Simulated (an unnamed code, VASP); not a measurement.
Two plane-wave programs on Co

```
Co
1.0
     0.00000    2.35990    2.35990
     2.35990    0.00000    2.35990
     2.35990    2.35990    0.00000
Co
2
Direct
  0.12500 0.12500 0.12500
  0.87500 0.87500 0.87500
```

Alike in both runs: task single point; functional PBE; k mesh 12 × 12 × 12; occupations fermi-dirac, width 0.1 eV; no spin polarisation.

|  | VASP | unnamed code |
| --- | --- | --- |
| version | VASP 6.6.1 | unnamed code |
| potentials or method | VASP PAW PBE potentials, release 64 (Co) | plane waves (420 eV) with PAW, scalar-relativistic |
| plane-wave cutoff (eV) | 520 | 420 |
| valence electrons in the cell | 18 | 34 |

|  | VASP | unnamed code | unnamed code less VASP |
| --- | --- | --- | --- |
| pressure (GPa) | 19.9 | 22.4 | +2.48 |

The functional is the same, so the differences come from potentials, cutoffs and numerics. The two sets of potentials don't hold the same shells in valence.

Caveats: so large a pressure means that the cell lies far from this level's equilibrium, or that cutoff or potentials fall short (VASP); the run has no spin polarisation. Spin polarisation is off, so any magnetic state and its effect on volume and gap are missing.

Run times:

- unnamed code: 4.6 s of wall time on 1 thread of an Intel Xeon Platinum 8259CL (Skylake/Cascade Lake), started by `dft run input.yaml --threads 1 --pin off --max-ram 3584MiB --backend cpu --events-out ev --progress --plain --runs-dir out`.

Each time is that of a single run on a host shared with other jobs, which can slow it. A run may also have computed things that aren't shown. The unnamed code was a development build.
